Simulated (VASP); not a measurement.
Set up this calculation in VASP 6.6.1, as the native input.

- Task: relaxation of cell and atoms
- Functional: PBEsol
- Potentials or basis: VASP PAW PBE potentials, release 64 (Sr_sv, Zr_sv, O)
- Cutoff: 600 eV
- k mesh: 7 × 7 × 7
- Occupations: gaussian, width 0.02 eV
- Spin: no spin polarisation
- Further INCAR settings: ALGO = Normal; EDIFF = 1e-06; IBRION = 2; EDIFFG = -0.01; NSW = 60; ISIF = 3

The structure of SrZrO3 lies in POSCAR:

```
SrZrO3
1.0
    4.0940000000      0.0000000000      0.0000000000
    0.0000000000      4.0940000000      0.0000000000
    0.0000000000      0.0000000000      4.0940000000
Sr Zr O
1 1 3
Direct
    0.0000000000      0.0000000000      0.0000000000
    0.5000000000      0.5000000000      0.5000000000
    0.5000000000      0.5000000000      0.0000000000
    0.5000000000      0.0000000000      0.5000000000
    0.0000000000      0.5000000000      0.5000000000
```

Measurements of this composition are mostly on another form, of space group No. 62.

These files were run (other wordings do the same):

INCAR

```
SYSTEM = SrZrO3
PREC = Accurate
ENCUT = 600
EDIFF = 1E-6
ISMEAR = 0
SIGMA = 0.02
LREAL = .False.
LASPH = .True.
NELM = 60
ALGO = Normal
ISIF = 3
LWAVE = .False.
LCHARG = .False.
GGA = PS
IBRION = 2
NSW = 60
EDIFFG = -0.01
LATTICE_CONSTRAINTS = .FALSE. .FALSE. .TRUE.
```

KPOINTS

```
regular mesh
0
Gamma
  7 7 7
  0 0 0
```

Potentials or basis: VASP PAW PBE potentials, release 64 (Sr_sv, Zr_sv, O).

The run is started by

```bash
$ cat potpaw_PBE.64/Sr_sv/POTCAR potpaw_PBE.64/Zr_sv/POTCAR potpaw_PBE.64/O/POTCAR > POTCAR
$ mpirun -np 1 vasp_std > vasp.out
```

It gave:

The relaxed volume is 14.26 Å³/atom and the relaxed cell is a = 4.094 Å, b = 4.094 Å, c = 4.255 Å, α = 90.00°, β = 90.00°, γ = 90.00°. The space group after relaxing (to 0.05 Å) is P4/mmm (No. 123), the energy gained by relaxing is 117.5 meV/atom and the ionic steps are 6. The pressure after relaxing is 0.0 GPa. The band gap on the k mesh is 2.87 eV, direct.

Caveat: the PAW data sets were made with another functional, which shifts forces and pressure a little; an odd mesh through Γ misses points on the zone boundary, where band edges often lie.

Run time: 2.7 min on 1 thread of Intel(R) Xeon(R) Platinum 8488C (Sapphire Rapids) (shared host), peak memory 0.24 GiB.
